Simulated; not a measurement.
The calculation used DFT PBE, scalar-relativistic, plane waves, PAW. Cutoff 420 eV, Γ-centred meshes of about 0.25 Å⁻¹ or finer for metals and 0.3 Å⁻¹ for insulators (2π included), Gaussian smearing. No spin polarisation.

All energies are static (0 K, no zero-point motion).

Two forms of LaHfO were relaxed alike.

A.

```xyz
3
Lattice="3.7196 0.0000 0.0000 0.0000 3.7196 0.0000 0.0000 0.0000 4.3003" Properties=species:S:1:pos:R:3 pbc="T T T"
La    1.8598    1.8598    2.1501
Hf    0.0000    0.0000    0.0000
O     0.0000    0.0000    2.1501
```

B.

```xyz
3
Lattice="3.6229 0.0000 0.0000 -1.8115 3.1376 0.0000 0.0000 0.0000 5.7470" Properties=species:S:1:pos:R:3 pbc="T T T"
La    1.8115    1.0459    2.8735
Hf    0.0000    2.0917    0.0000
O     1.8115    1.0459    0.0000
```

Problem. Which is lower in energy, and by how much?

Solution. A is lower, by 167 meV/atom. A has space group P4/mmm (No. 123), 19.8 Å³/atom and no gap on its mesh; B has space group P-6m2 (No. 187), 21.8 Å³/atom and no gap. Counting O atoms around Hf and La (those within 1.25 times the shortest such distance or 1.15 times the sum of covalent radii, 1.27 where that leaves under three), A has La 4, Hf 2 and B has La 2, Hf 3. The denser one is the lower, and pressure would at first widen the difference. In A, La is surrounded by 4 O at 2.63 Å, 8 Hf at 3.40 Å, 4 La at 3.72 Å and 2 La at 4.30 Å; around Hf lie 2 O at 2.15 Å, 8 La at 3.40 Å and 4 Hf at 3.72 Å; O is surrounded by 2 Hf at 2.15 Å and 4 La at 2.63 Å. In B, La has 2 O at 2.87 Å, 6 Hf at 3.55 Å and 6 La at 3.62 Å; Hf is surrounded by 3 O at 2.09 Å, 6 La at 3.55 Å and 6 Hf at 3.62 Å; around O lie 3 Hf at 2.09 Å and 2 La at 2.87 Å. Both come from trial cells of a structure search, whose lowest cell (Cmmm, 19.8 Å³/atom) lies 11 meV/atom below the lower of the two.

Spin–orbit coupling, which can matter for Hf, is left out. In P4/mmm, P-6m2 an odd number of electrons in the primitive cell allows no gap without spin; a larger cell or a magnetic state could open one. A magnetic state wasn't ruled out in cells without spin, among them P4/mmm, P-6m2. A has imaginary phonons (to 50i cm⁻¹), so it is a saddle point at this level. A kick in its own cell came back all the same. Other cells relaxed within their symmetry can be saddle points. Some candidate types were left out of the draw beforehand, so a known form may be missing.

Wall times, where recorded: PBE cell relaxation (3 runs, 3 to 6 atoms), 26 to 28 s each on 1 to 4 threads; PBE phonon run, 3.5 min on 3 threads. They ran on Intel Xeon 6975P-C (Granite Rapids). Launch command of the longest: `dft run input.yaml --threads 3 --pin off --max-ram 7680MiB --backend cpu --events-out ev --progress --plain --runs-dir out`. This isn't a like-for-like benchmark. The hosts were shared, and the program was a development build.
